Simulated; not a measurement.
The calculation used DFT PBE, scalar-relativistic, plane waves, PAW. All cells share a 420 eV cutoff and Γ-centred k meshes spaced at most about 0.3 Å⁻¹ (about 0.25 or finer for metals, 2π included). No spin polarisation in the final relaxations.

All energies are static (0 K, no zero-point motion). All come from trial cells, and lower structures may exist.

Question: These unrelaxed guesses for RbPd are each relaxed within their symmetry. Order them by the energy at which they end, lowest first.
A.

```xyz
2
Lattice="0.0000 3.2365 3.2365 3.2365 0.0000 3.2365 3.2365 3.2365 0.0000" Properties=species:S:1:pos:R:3 pbc="T T T"
Rb    0.0000    0.0000    0.0000
Pd    4.8547    4.8547    4.8547
```

B.

```xyz
2
Lattice="0.0000 3.0968 3.0968 3.0968 0.0000 3.0968 3.0968 3.0968 0.0000" Properties=species:S:1:pos:R:3 pbc="T T T"
Rb    3.0968    3.0968    3.0968
Pd    0.0000    0.0000    0.0000
```

Answer: B (ends in Fm-3m, rock salt type, 0 meV/atom), A (ends in F-43m, zinc blende type, 156 meV/atom). Even the lowest end lies +0.64 eV/atom against the elements.

Cells relaxed within their symmetry can be saddle points. Some types were kept out of the candidates beforehand, so the set may lack a known form.

Run times: of two of the runs behind this (PBE cell relaxation; inputs of 2 atoms), the shorter took 17 s of wall time and the longer 78 s, on one thread of Arm Neoverse V1. Launch command: `dft run input.yaml --threads 1 --pin off --max-ram 2048MiB --backend cpu --events-out ev --progress --plain --runs-dir out`. The hosts were shared, and the program was a development build.
